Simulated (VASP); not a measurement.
# SnGe15 (F-43m) in VASP: further runs

The runs below take SnGe15 through relaxation of cell and atoms, with PBEsol.

Everything below comes from runs of VASP 6.6.1. Logs are shortened: lines on timing, memory, paths and dates and some standing lists are left out, and cuts for length are marked.

## 1. Starting point

It takes space group F-43m (No. 216, cubic). The conventional cell has a = 11.417 Å, b = 11.417 Å, c = 11.417 Å, α = 90.00°, β = 90.00°, γ = 90.00°. Around Sn (site symmetry -43m) lie 4 Ge at 2.47 Å. Ge (site symmetry 2mm) is surrounded by 4 Ge at 2.47 Å. Around Ge (site symmetry -43m) lie 4 Ge at 2.47 Å. Around Ge (site symmetry 3m) lie 1 Sn at 2.47 Å and 3 Ge at 2.47 Å. Around Ge (site symmetry 3m) lie 4 Ge at 2.47 Å.

The cell was built by a generator and needn't be a form met in nature.

## 2. Relaxation of cell and atoms, PBEsol

INCAR

```
SYSTEM = SnGe15
ALGO = Normal
EDIFF = 1E-6
EDIFFG = -0.01
ENCUT = 600
GGA = PS
IBRION = 2
ISIF = 3
ISMEAR = 0
KPAR = 4
LASPH = .TRUE.
LCHARG = .FALSE.
LREAL = .FALSE.
LWAVE = .FALSE.
NELM = 80
NSW = 90
PREC = Accurate
SIGMA = 0.03
```

KPOINTS

```
k-points
0
G
  6 6 6
  0 0 0
```

POSCAR

```
SnGe15
1.0
    0.0000000000      5.7083741000     -5.7083741000
    5.7083741000      5.7083741000      0.0000000000
    5.7083741000      0.0000000000     -5.7083741000
Sn Ge
1 15
Direct
    0.5000000000      0.0000000000      0.5000000000
    0.5000000000      0.5000000000      0.5000000000
    0.0000000000      0.0000000000      0.5000000000
    0.0000000000      0.5000000000      0.5000000000
    0.5000000000      0.0000000000      0.0000000000
    0.5000000000      0.5000000000      0.0000000000
    0.0000000000      0.0000000000      0.0000000000
    0.0000000000      0.5000000000      0.0000000000
    0.3750000000      0.3750000000      0.3750000000
    0.3750000000      0.8750000000      0.3750000000
    0.8750000000      0.3750000000      0.3750000000
    0.8750000000      0.8750000000      0.3750000000
    0.3750000000      0.3750000000      0.8750000000
    0.3750000000      0.8750000000      0.8750000000
    0.8750000000      0.3750000000      0.8750000000
    0.8750000000      0.8750000000      0.8750000000
```

Potentials or basis: VASP PAW PBE potentials, release 64 (Sn_d, Ge_d).

Command:

```sh
> cat potpaw_PBE.64/Sn_d/POTCAR potpaw_PBE.64/Ge_d/POTCAR > POTCAR
> mpirun -np 4 vasp_std > vasp.out
```

OUTCAR:

```text
SYSTEM = SnGe15
   EDIFF = 1E-6
   EDIFFG = -0.01
   ENCUT = 600
   GGA = PS
   IBRION = 2
   ISIF = 3
   ISMEAR = 0
   LASPH = .TRUE.
   LREAL = .FALSE.
   NELM = 80
   NSW = 90
   PREC = Accurate

 ion  position               nearest neighbor table
   1  0.500  0.000  0.500-   9 2.47  10 2.47  12 2.47  14 2.47
   2  0.500  0.500  0.500-   9 2.47  10 2.47  11 2.47  13 2.47
   3  0.000  0.000  0.500-  10 2.47  11 2.47  12 2.47  16 2.47
   4  0.000  0.500  0.500-   9 2.47  11 2.47  12 2.47  15 2.47
   5  0.500  0.000  0.000-  10 2.47  13 2.47  14 2.47  16 2.47
   6  0.500  0.500  0.000-   9 2.47  13 2.47  14 2.47  15 2.47
[... 8 lines left out ...]
  15  0.875  0.375  0.875-   4 2.47   6 2.47   7 2.47   8 2.47
  16  0.875  0.875  0.875-   3 2.47   5 2.47   7 2.47   8 2.47

  LATTYP: Found a face centered cubic cell.
 ALAT       =    11.4167482000

  Lattice vectors:

 A1 = (   0.0000000000,   5.7083741000,  -5.7083741000)
 A2 = (   5.7083741000,   5.7083741000,   0.0000000000)
 A3 = (   5.7083741000,   0.0000000000,  -5.7083741000)

Analysis of symmetry for initial positions (statically):
=====================================================================
 Subroutine PRICEL returns:
 Original cell was already a primitive cell.

 Routine SETGRP: Setting up the symmetry group for a
 face centered cubic supercell.

 Subroutine GETGRP returns: Found 24 space group operations
 (whereof  4 operations were pure point group operations)
 out of a pool of 48 trial point group operations.

The static configuration has the point symmetry C_2v.
 The point group associated with its full space group is T_d .

Analysis of symmetry for dynamics (positions and initial velocities):
=====================================================================
 Subroutine PRICEL returns:
 Original cell was already a primitive cell.

 Routine SETGRP: Setting up the symmetry group for a
 face centered cubic supercell.

 Subroutine GETGRP returns: Found 24 space group operations
 (whereof  4 operations were pure point group operations)
 out of a pool of 48 trial point group operations.

The dynamic configuration has the point symmetry C_2v.
 The point group associated with its full space group is T_d .

 Subroutine INISYM returns: Found 24 space group operations
 (whereof  4 operations are pure point group operations),
 and found     1 'primitive' translations

----------------------------------------------------------------------------------------

                                     Primitive cell

  volume of cell :     372.0208

  direct lattice vectors                    reciprocal lattice vectors
     0.000000000  5.708374100 -5.708374100    -0.087590615  0.087590615 -0.087590615
     5.708374100  5.708374100  0.000000000     0.087590615  0.087590615  0.087590615
     5.708374100  0.000000000 -5.708374100     0.087590615 -0.087590615 -0.087590615

  length of vectors
     8.072860071  8.072860071  8.072860071     0.151711396  0.151711396  0.151711396

  position of ions in fractional coordinates (direct lattice)
     0.500000000  0.000000000  0.500000000
     0.500000000  0.500000000  0.500000000
     0.000000000  0.000000000  0.500000000
     0.000000000  0.500000000  0.500000000
     0.500000000  0.000000000  0.000000000
     0.500000000  0.500000000  0.000000000
[... 8 lines left out ...]
     0.875000000  0.375000000  0.875000000
     0.875000000  0.875000000  0.875000000

  ion indices of the primitive-cell ions
   primitive index   ion index
                 1           1
                 2           2
                 3           3
                 4           4
                 5           5
                 6           6
[... 8 lines left out ...]
                15          15
                16          16

----------------------------------------------------------------------------------------

 KPOINTS: k-points

Automatic generation of k-mesh.
 Grid dimensions read from file:
[... 55 lines left out ...]
   NELM   =     80;   NELMIN=  2; NELMDL= -5     # of ELM steps
   EDIFF  = 0.1E-05   stopping-criterion for ELM
   LREAL  =      F    real-space projection
   EDIFFG = -.1E-01   stopping-criterion for IOM
   NSW    =     90    number of steps for IOM
   IBRION =      2    ionic relax: 0-MD 1-quasi-New 2-CG
   NFREE  =      1    steps in history (QN), initial steepest desc. (CG)
   ISIF   =      3    stress and relaxation
   ISYM   =      2    0-nonsym 1-usesym 2-fastsym
   POTIM  = 0.5000    time-step for ionic-motion
   TEBEG  =    0.0;   TEEND  =   0.0 temperature during run
   PSTRESS=    0.0 pullay stress
   NELECT =     224.0000    total number of electrons
   NUPDOWN=      -1.0000    fix difference up-down
   EMIN   =  10.00;   EMAX   =-10.00  energy-range for DOS
   EFERMI =   0.00;   METHOD = LEGACY
   ISMEAR =     0;   SIGMA  =   0.03  broadening in eV -4-tet -1-fermi 0-gaus
   EFERMI_NEDOS =   21; number of points for ismear=-14 and -15
   IALGO  =     38    algorithm
   IMIX   =      4    mixing-type and parameters
     AMIX     =   0.40;   BMIX     =  1.00
     AMIX_MAG =   1.60;   BMIX_MAG =  1.00
  volume/ion in A,a.u.               =      23.25       156.91
  Fermi-wavevector in a.u.,A,eV,Ry     =   1.382404  2.612365 26.001300  1.911042
  Thomas-Fermi vector in A             =   2.507099
   LORBIT       =      0    0 simple, 1 ext, 2 COOP (PROOUT), +10 PAW based schemes
   GGA     = PS    functional components
   LHFCALC =     F    Hartree Fock is set to
   AEXX    =    0.0000 exact exchange contribution
   IVDW    =     0    specifies the selected vdW correction
   LEPSILON=     F    determine dielectric tensor
   LRPA    =     F    only Hartree local field effects (RPA)
 conjugate gradient relaxation of ions
 non-spin polarized calculation
 Gauss-broadening in eV      SIGMA  =   0.03
  energy-cutoff  :      600.00
  volume of cell :      372.02
 maximum number of plane-waves:     12446
   NGX = 33   NGY = 33   NGZ = 33

--------------------------------------- Ionic step        1  -------------------------------------------

 number of electron     224.0000211 magnetization

 Free energy of the ion-electron system (eV)
  ---------------------------------------------------
  ext. energy  EPLUGINS =         0.00000000
  ---------------------------------------------------
  free energy    TOTEN  =       -77.71423958 eV

  energy without entropy =      -77.71401268  energy(sigma->0) =      -77.71412613

------------------------ aborting loop because EDIFF is reached ----------------------------------------

  FORCE on cell =-STRESS in cart. coord.  units (eV):
  Direction    XX          YY          ZZ          XY          YZ          ZX
  --------------------------------------------------------------------------------------
  -------------------------------------------------------------------------------------
  Total        2.5710762      2.5710762      2.5710762      0.0000000     -0.0000000     -0.0000000
  in kB       11.0728203     11.0728203     11.0728203      0.0000000     -0.0000000     -0.0000000
  external PRESSURE =      11.0728203 kB  Pullay stress =       0.0000000 kB
[... 131 lines left out ...]
  FREE ENERGIE OF THE ION-ELECTRON SYSTEM (eV)
  ---------------------------------------------------
  free  energy   TOTEN  =       -77.9638120532 eV

  energy  without entropy=      -77.9635343043  energy(sigma->0) =      -77.96367318

[... ionic steps 4 to 11 ...]

--------------------------------------- Ionic step       12  -------------------------------------------

 number of electron     224.0000131 magnetization

------------------------ aborting loop because EDIFF is reached ----------------------------------------
[... 45 lines left out ...]
--------------------------------------- Ionic step       13  -------------------------------------------

 number of electron     224.0000131 magnetization

 E-fermi :   4.7826     XC(G=0):  -9.9976

 val. band max:        4.7732555875   @ k =   0.0000   0.0000   0.0000
 cond. band min:       4.8763162670   @ k =   0.0000   0.0000   0.0000
 fundamental gap:      0.1030606795
 Fermi energy:         4.7825628412

 k-point     1 :       0.0000    0.0000    0.0000
  band No.  band energies     occupation
      1     -19.9964      2.00000
      2     -19.9964      2.00000
      3     -19.9964      2.00000
      4     -19.9883      2.00000
      5     -19.9883      2.00000
      6     -19.9883      2.00000
[... 2021 lines left out ...]
    123       8.0434      0.00000
    124       8.0489      0.00000
 [bands above 124 left out]

------------------------ aborting loop because EDIFF is reached ----------------------------------------

  FORCE on cell =-STRESS in cart. coord.  units (eV):
  Direction    XX          YY          ZZ          XY          YZ          ZX
  --------------------------------------------------------------------------------------
  -------------------------------------------------------------------------------------
  Total       -0.1423111     -0.1423111     -0.1423111      0.0000000     -0.0000000      0.0000000
  in kB       -0.6046441     -0.6046441     -0.6046441      0.0000000     -0.0000000      0.0000000
  external PRESSURE =      -0.6046441 kB  Pullay stress =       0.0000000 kB
[... 37 lines left out ...]
--------------------------------------- Ionic step       14  -------------------------------------------

 number of electron     224.0000134 magnetization

 Free energy of the ion-electron system (eV)
  ---------------------------------------------------
  ext. energy  EPLUGINS =         0.00000000
  ---------------------------------------------------
  free energy    TOTEN  =       -77.97862185 eV

  energy without entropy =      -77.97840417  energy(sigma->0) =      -77.97851301

 E-fermi :   4.8006     XC(G=0): -10.0046

 val. band max:        4.7913261643   @ k =   0.0000   0.0000   0.0000
 cond. band min:       4.8917588895   @ k =   0.0000   0.0000   0.0000
 fundamental gap:      0.1004327252
 Fermi energy:         4.8005621262

 k-point     1 :       0.0000    0.0000    0.0000
  band No.  band energies     occupation
      1     -19.9860      2.00000
      2     -19.9860      2.00000
      3     -19.9860      2.00000
      4     -19.9769      2.00000
      5     -19.9769      2.00000
      6     -19.9769      2.00000
[... 2021 lines left out ...]
    123       8.0616      0.00000
    124       8.0679      0.00000
 [bands above 124 left out]

------------------------ aborting loop because EDIFF is reached ----------------------------------------

  FORCE on cell =-STRESS in cart. coord.  units (eV):
  Direction    XX          YY          ZZ          XY          YZ          ZX
  --------------------------------------------------------------------------------------
  -------------------------------------------------------------------------------------
  Total        0.0320442      0.0320442      0.0320442     -0.0000000     -0.0000000     -0.0000000
  in kB        0.1363506      0.1363506      0.1363506     -0.0000000     -0.0000000     -0.0000000
  external PRESSURE =       0.1363506 kB  Pullay stress =       0.0000000 kB
[... 31 lines left out ...]
  FREE ENERGIE OF THE ION-ELECTRON SYSTEM (eV)
  ---------------------------------------------------
  free  energy   TOTEN  =       -77.9786218542 eV

  energy  without entropy=      -77.9784041672  energy(sigma->0) =      -77.97851301

 reached required accuracy - stopping structural energy minimisation
```

Run time: 81 min. Hardware: 4 MPI ranks of AMD EPYC 7R13 (Zen 3), shared host; peak memory 1.1 GiB.

What came out:

```
Free energy                            : -77.9786 eV
Relaxed volume                         : 23.53 Å³/atom
Relaxed cell                           : a = 8.105 Å, b = 8.105 Å, c = 8.105 Å, α = 60.00°, β = 60.00°, γ = 60.00°
Space group after relaxing (to 0.05 Å) : F-43m (No. 216)
Energy gained by relaxing              : 16.5 meV/atom
Ionic steps                            : 14
Pressure after relaxing                : 0.0 GPa
Band gap on the k mesh                 : none (metal or under the smearing width)
```

Step by step:
```tsv
step	energy change (eV)	largest force (eV/Å)	pressure (GPa)	volume (Å³)
1	0.0000	1.4567	1.11	372.02
2	-0.2479	0.2469	-0.64	380.74
3	-0.2496	0.1566	-0.65	381.48
4	-0.2495	0.1327	-0.71	381.69
5	-0.2641	0.0255	0.06	376.35
6	-0.2642	0.0247	0.06	376.74
7	-0.2642	0.0236	0.03	377.03
8	-0.2642	0.0232	-0.03	377.16
9	-0.2644	0.0103	-0.02	377.12
10	-0.2644	0.0112	0.01	377.11
11	-0.2644	0.0132	-0.01	377.09
12	-0.2644	0.0119	-0.04	377.10
13	-0.2644	0.0125	-0.06	377.09
14	-0.2644	0.0067	0.01	376.53
```

Final structure:
```yaml
crystal:
  lattice:
    - [0.00000, 5.73136, -5.73136]
    - [5.73136, 5.73136, 0.00000]
    - [5.73136, 0.00000, -5.73136]
  atoms:
    - { symbol: Sn, position: [0.50000, 0.00000, 0.50000] }
    - { symbol: Ge, position: [0.49978, 0.50022, 0.49978] }
    - { symbol: Ge, position: [0.00022, 0.99978, 0.49978] }
    - { symbol: Ge, position: [0.00022, 0.50022, 0.49978] }
    - { symbol: Ge, position: [0.49978, 0.99978, 0.00022] }
    - { symbol: Ge, position: [0.49978, 0.50022, 0.00022] }
    - { symbol: Ge, position: [0.00022, 0.99978, 0.00022] }
    - { symbol: Ge, position: [0.00000, 0.50000, 0.00000] }
    - { symbol: Ge, position: [0.37055, 0.38834, 0.37055] }
    - { symbol: Ge, position: [0.37055, 0.87055, 0.37055] }
    - { symbol: Ge, position: [0.87518, 0.37518, 0.37445] }
    - { symbol: Ge, position: [0.88834, 0.87055, 0.37055] }
    - { symbol: Ge, position: [0.37445, 0.37518, 0.87518] }
    - { symbol: Ge, position: [0.37055, 0.87055, 0.88834] }
    - { symbol: Ge, position: [0.87518, 0.37518, 0.87518] }
    - { symbol: Ge, position: [0.87518, 0.87445, 0.87518] }
```

Caveat: the PAW data sets were made with another functional, which shifts forces and pressure a little.

## 3. Relaxation of cell and atoms, PBEsol

This run uses another cell than the first one, of 23.53 Å³/atom, 1.012 times its volume.

Edit INCAR of step 2 so:

```diff
@@ -2,4 +2,4 @@
 ALGO = Normal
-EDIFF = 1E-6
-EDIFFG = -0.01
+EDIFF = 1E-7
+EDIFFG = -0.005
 ENCUT = 600
```

KPOINTS is that of step 2.

POSCAR

```
SnGe15                                  
1.0
    0.0000000000      5.7313604392     -5.7313604392
    5.7313604392      5.7313604392     -0.0000000000
    5.7313604392      0.0000000000     -5.7313604392
  Sn              Ge            
     1    15
Direct
     0.5000000000000000    0.0000000000000000    0.5000000000000000
     0.4997845505716578    0.5002154494283422    0.4997845505716578
     0.0002154494283422    0.9997845505716578    0.4997845505716578
     0.0002154494283422    0.5002154494283422    0.4997845505716578
     0.4997845505716578    0.9997845505716578    0.0002154494283422
     0.4997845505716578    0.5002154494283422    0.0002154494283422
     0.0002154494283422    0.9997845505716578    0.0002154494283422
     0.0000000000000000    0.5000000000000000    0.0000000000000000
     0.3705536860529369    0.3883389418411894    0.3705536860529369
     0.3705536860529369    0.8705536860529368    0.3705536860529369
     0.8751832405668675    0.3751832405668674    0.3744502782993980
     0.8883389418411896    0.8705536860529368    0.3705536860529369
     0.3744502782993980    0.3751832405668674    0.8751832405668675
     0.3705536860529369    0.8705536860529368    0.8883389418411896
     0.8751832405668675    0.3751832405668674    0.8751832405668675
     0.8751832405668675    0.8744502782993979    0.8751832405668675
```

Potentials or basis: VASP PAW PBE potentials, release 64 (Sn_d, Ge_d).

Command:

```sh
> cat potpaw_PBE.64/Sn_d/POTCAR potpaw_PBE.64/Ge_d/POTCAR > POTCAR
> mpirun -np 4 vasp_std > vasp.out
```

Run time: 20 min. Hardware: 4 MPI ranks of AMD EPYC 7R13 (Zen 3), shared host; peak memory 1.2 GiB.

Results (log left out):

```yaml
Free_energy: -77.9790 eV
Relaxed_volume: 23.56 Å³/atom
Relaxed_cell: a = 8.108 Å, b = 8.108 Å, c = 8.108 Å, α = 60.00°, β = 60.00°, γ = 60.00°
Space_group_after_relaxing_to_0.05_Å: F-43m (No. 216)
Energy_gained_by_relaxing: 0.0 meV/atom
Ionic_steps: 2
Pressure_after_relaxing: 0.0 GPa
Band_gap_on_the_k_mesh: none (metal or under the smearing width)
```

Forces in eV/Å, atoms in the order of the input:
```
Sn   0.000  0.000  0.000
Ge   0.000  0.000  0.002
Ge  -0.002  0.000  0.000
Ge   0.000  0.002  0.000
Ge   0.000 -0.002  0.000
Ge   0.002  0.000  0.000
Ge   0.000  0.000 -0.002
Ge   0.000  0.000  0.000
Ge   0.000  0.000  0.000
Ge   0.000  0.000  0.000
Ge   0.001 -0.001 -0.001
Ge   0.000  0.000  0.000
Ge  -0.001  0.001 -0.001
Ge   0.000  0.000  0.000
Ge  -0.001 -0.001  0.001
Ge   0.001  0.001  0.001
```

Final structure:
```cif
data_structure
_symmetry_space_group_name_H-M 'P 1'
_symmetry_Int_Tables_number 1
_cell_length_a 8.1083
_cell_length_b 8.1083
_cell_length_c 8.1083
_cell_angle_alpha 60.000
_cell_angle_beta 60.000
_cell_angle_gamma 60.000
_cell_volume 376.95
loop_
_atom_site_label
_atom_site_type_symbol
_atom_site_fract_x
_atom_site_fract_y
_atom_site_fract_z
_atom_site_occupancy
Sn1 Sn 0.50000 0.00000 0.50000 1
Ge1 Ge 0.49976 0.50024 0.49976 1
Ge2 Ge 0.00024 0.99976 0.49976 1
Ge3 Ge 0.00024 0.50024 0.49976 1
Ge4 Ge 0.49976 0.99976 0.00024 1
Ge5 Ge 0.49976 0.50024 0.00024 1
Ge6 Ge 0.00024 0.99976 0.00024 1
Ge7 Ge 0.00000 0.50000 0.00000 1
Ge8 Ge 0.37054 0.38838 0.37054 1
Ge9 Ge 0.37054 0.87054 0.37054 1
Ge10 Ge 0.87517 0.37517 0.37448 1
Ge11 Ge 0.88838 0.87054 0.37054 1
Ge12 Ge 0.37448 0.37517 0.87517 1
Ge13 Ge 0.37054 0.87054 0.88838 1
Ge14 Ge 0.87517 0.37517 0.87517 1
Ge15 Ge 0.87517 0.87448 0.87517 1
```

Levels at points of the mesh, in eV from the Fermi level:
```csv
k point,band 109,band 110,band 111,band 112,band 113,band 114,band 115,band 116
"(0.00, 0.00, 0.00)",-1.16,-0.37,-0.01,-0.01,-0.01,0.09,0.09,0.09
"(0.50, 0.00, 0.00)",-0.91,-0.91,-0.67,-0.67,0.40,0.65,1.25,1.28
"(0.50, 0.50, 0.00)",-1.59,-1.45,-1.25,-1.25,0.96,0.99,1.76,1.76
```

Caveat: the PAW data sets were made with another functional, which shifts forces and pressure a little.
